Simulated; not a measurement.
input.yaml

```yaml
crystal:
  lattice:
    - [-1.9836869844, 1.9836869844, 1.9836869844]
    - [1.9836869844, -1.9836869844, 1.9836869844]
    - [1.9836869844, 1.9836869844, -1.9836869844]
  atoms:
    - { symbol: Bi, position: [0.0, 0.0, 0.0] }
hamiltonian:
  xc: r2scan
  pseudopotentials:
    kind: paw_fr
    paw:
      Bi: "pseudopotentials/Bi.paw"
basis:
  ecutwfc: 500
  fft_grid_basis: typed
kpoints:
  mp_grid: { grid: [11, 11, 11], shift: [0, 0, 0] }
magnetization:
  noncollinear: true
  spin_orbit: true
scf:
  occupations: { method: fermi_dirac, width: 0.1 }
output:
  write_density: true
  write_potential: true
  elf: true
  volumetric_format: npy
```

and its output:

```
Engine: dft, x86_64-unknown-linux-gnu
Pseudopotentials: kind: paw_fr
Pseudopotential: Bi, paw_fr, valence charge 15, recommended cutoff 500 eV (meta_gga) 
Functional definition: r2SCAN
  parameter k0 = 0.174
  parameter k1 = 0.065
  parameter a1 = 4.9479
  exchange = r2scan_x(k0 = k0, k1 = k1, a1 = a1)
  correlation = r2scan_c
non-collinear run that drives no moment, with spin-orbit: no starting moment large enough to seed its density (crystal.atoms[].spin), no starting occupations that ask for one, no magnetisation constraint and no magnetic field, so the semilocal B_xc is pinned to zero
Crystal: 1 atoms, lattice volume = 31.223 Å³
Basis set: ecut = 500 eV, 791 PW (Γ), exchange–correlation on 108×108×108 points (64 copies of the dense FFT grid, shifted against one another)
Bands: 24, of which v1, the nominal top of the filled ones, is band 15 counted from 1 (14 counted from 0)
Symmetry: 48 space group operations + 48 with time reversal
Magnetic group: BNS 229.141 (UNI 1643), of the structure as read, at distance tolerance 3.1e-5 Å
k-points: 56 of 1331
Projection manifold: j_resolved (fully-relativistic pseudo-atomic orbitals)
Non-local potential: Bi, projectors of the file, l = 0: 2, l = 1: 4, l = 2: 4, l = 3: 4
PAW form: soft (Blöchl's): semilocal exchange-correlation on the pseudo side does not see the compensation charge
PAW frozen core: Bi, regenerated for the run's functional (the file was generated under x = pbe(κ = 0.804, μ = 0.2195149727645171), c = pbe(β = 0.06672455060314922))
PAW one-centre angular grid: Bi, 590 points (default); XC on 285 of its mesh's 2899 points in the sphere
Initial density: superposition of atomic densities (chi_scale 0.1, normalization cell)
Initial wavefunctions: pseudopotential atomic-orbital guess
Functional: x = r2scan, c = r2scan; τ floored in thin density (d = 2e-4 eV/Å³)
iter 1 solved again at ethr=3.08e-5 eV; its pass at ethr=3.10e-3 eV (dr2=4.62e-3 eV) is discarded
SCF iter   1: F=—  HF=-12377.172937 eV  |F-HF|=—  |Δ(HF+E_count)|=         —  Δρ=4.58e-3  dr2=4.92e-3  dr2_τ=2.31e-5  dr2_m=0.00e0 (ungated)  ethr=3.08e-5  |M|=0.00e0 ∫|m|=0.00e0 μB  |m|>n=0.0e0 m-floor=0.0e0 τ_xc=0.0e0  β_m=0.30  ⟨swp⟩=2.1  Hψ=5263  notcnv=0
spin=Noncollinear: Kerker preconditioning applied to the charge; magnetization (m_x, m_y, m_z) channels mix plain (no charge-response kernel on spin).
SCF iter   2: F=—  HF=-12377.180973 eV  |F-HF|=—  |Δ(HF+E_count)|=   8.04e-3  Δρ=3.82e-3  dr2=3.38e-3  dr2_τ=1.54e-5  dr2_m=0.00e0 (ungated)  ethr=3.08e-5  |M|=0.00e0 ∫|m|=0.00e0 μB  |m|>n=0.0e0 m-floor=0.0e0 τ_xc=0.0e0  β_m=0.56  ⟨swp⟩=2.0  Hψ=802  notcnv=0
SCF iter   3: F=—  HF=-12377.187067 eV  |F-HF|=—  |Δ(HF+E_count)|=   6.09e-3  Δρ=1.07e-3  dr2=2.69e-4  dr2_τ=1.88e-6  dr2_m=0.00e0 (ungated)  ethr=2.25e-5  |M|=0.00e0 ∫|m|=0.00e0 μB  |m|>n=0.0e0 m-floor=0.0e0 τ_xc=0.0e0  β_m=0.69  ⟨swp⟩=2.9  Hψ=1149  notcnv=0
SCF iter   4: F=—  HF=-12377.187417 eV  |F-HF|=—  |Δ(HF+E_count)|=   3.50e-4  Δρ=1.44e-4  dr2=5.22e-6  dr2_τ=5.97e-8  dr2_m=0.00e0 (ungated)  ethr=1.79e-6  |M|=0.00e0 ∫|m|=0.00e0 μB  |m|>n=0.0e0 m-floor=0.0e0 τ_xc=0.0e0  β_m=0.85  ⟨swp⟩=2.1  Hψ=829  notcnv=0
SCF iter   5: F=—  HF=-12377.187435 eV  |F-HF|=—  |Δ(HF+E_count)|=   1.85e-5  Δρ=3.86e-5  dr2=4.15e-7  dr2_τ=3.86e-9  dr2_m=0.00e0 (ungated)  ethr=3.48e-8  |M|=0.00e0 ∫|m|=0.00e0 μB  |m|>n=0.0e0 m-floor=0.0e0 τ_xc=0.0e0  β_m=0.87  ⟨swp⟩=2.8  Hψ=1063  notcnv=0
SCF iter   6: F=-12377.187436 eV  HF=-12377.187436 eV  |F-HF|=1.05e-7  |Δ(HF+E_count)|=   9.59e-7  Δρ=1.59e-5  dr2=8.95e-8  dr2_τ=1.98e-10  dr2_m=0.00e0 (ungated)  ethr=6.67e-10  |M|=0.00e0 ∫|m|=0.00e0 μB  |m|>n=0.0e0 m-floor=0.0e0 τ_xc=0.0e0  ⟨swp⟩=6.1  Hψ=2729  notcnv=0
SCF 1 converged in 6 iterations: F = -12377.187436 eV  dr2 = 8.95e-8
SCF converged after 6 iterations
Magnetization: |M| = 0.0000 μB,  M = (+0.0000, +0.0000, +0.0000) μB
Absolute magnetization: 0.0000 μB (∫|m|)
  site 0: m = (+0.0000, +0.0000, +0.0000) μB, |m| = 0.0000 μB  (R = 1.42 Å)
Free energy (F): -12377.187436 eV
Harris-Foulkes:  -12377.187436 eV  (|F-HF|=1.05e-7)
Internal energy: -12377.165489 eV  (E = F + TS)
E sigma→0 (E₀):  -12377.176462 eV
Entropy (-TS):   -0.021947 eV (-21.947 meV/atom)
Fermi energy:    11.417298 eV
--- Per-component energies (eV) ---
  E_band       = -91.055721
  E_kinetic    = 302.959109
  E_local      = -1406.759384  (includes V_loc(G=0)·N_el)
  E_nonlocal   = 561.920801
  E_hartree    = 446.930036
  E_xc         = -141.267126
  E_vxc        = -156.976967  (∫ρ·V_xc dr)
  E_paw        = -10655.824673  (= ΣΔE_a)
  E_vpaw       = -297.023984  (= ΣTr[D̂ρ^β])
  E_aug_tail   = -0.000235  (compensation charges beyond the density's cutoff)
  E_vtau       = 10.957875  (kinetic-family band-sum trace: ∫τ·v_τ [+ j·A + Jᵃ·Aᵃ] dr)
  E_ewald      = -1485.973616
  E_core_change = 0.849598  (= ΣΔE_core)
  E_smearing   = -0.021947  (= −TS)
  E_closure    = -0.000000  (closes the sum)
  Σ components = -12377.187436   (vs F -12377.187436, Δ=0.00e0)
--- Band table (eV; the first three rows and the last of 56) ---
  k-point 0: bands = ["-13.7105", "-13.7105", "-13.7105", "-13.7105", "-10.7823", "-10.7823", "-10.6841", "-10.6841", "-10.6841", "-10.6841", "-2.3748", "-2.3748", "14.1534", "14.1534", "18.0276", "18.0276", "18.0276", "18.0276", "21.8349", "21.8349", "22.8501", "22.8501", "22.8539", "22.8539"]
  k-point 1: bands = ["-13.7096", "-13.7096", "-13.7057", "-13.7057", "-10.7747", "-10.7747", "-10.6875", "-10.6875", "-10.6781", "-10.6781", "-2.2168", "-2.2168", "13.6446", "13.6446", "16.7765", "16.7765", "17.6850", "17.6850", "21.4613", "21.4613", "22.0098", "22.0098", "22.6301", "22.6301"]
  k-point 2: bands = ["-13.7073", "-13.7073", "-13.6930", "-13.6930", "-10.7567", "-10.7567", "-10.6951", "-10.6951", "-10.6608", "-10.6608", "-1.7490", "-1.7490", "12.0676", "12.0676", "15.1075", "15.1075", "16.9914", "16.9914", "20.1214", "20.1214", "21.0830", "21.0830", "22.5765", "22.5765"]
  k-point 55: bands = ["-13.6563", "-13.6563", "-13.6556", "-13.6556", "-10.6918", "-10.6918", "-10.6901", "-10.6901", "-10.5471", "-10.5471", "3.0129", "3.0129", "8.1750", "8.1750", "10.2090", "10.2090", "10.3632", "10.3632", "15.7300", "15.7300", "16.1471", "16.1471", "27.4932", "27.4932"]
```

Launched by

```sh
dft run input.yaml --threads 1 --pin off --max-ram 3584MiB --backend cpu --events-out ev --progress --plain --runs-dir out
```

On 1 thread of Intel(R) Xeon(R) Platinum 8259CL CPU @ 2.50GHz (Skylake/Cascade Lake) (shared host) this took about 32 s of wall time and 29 s of CPU time.
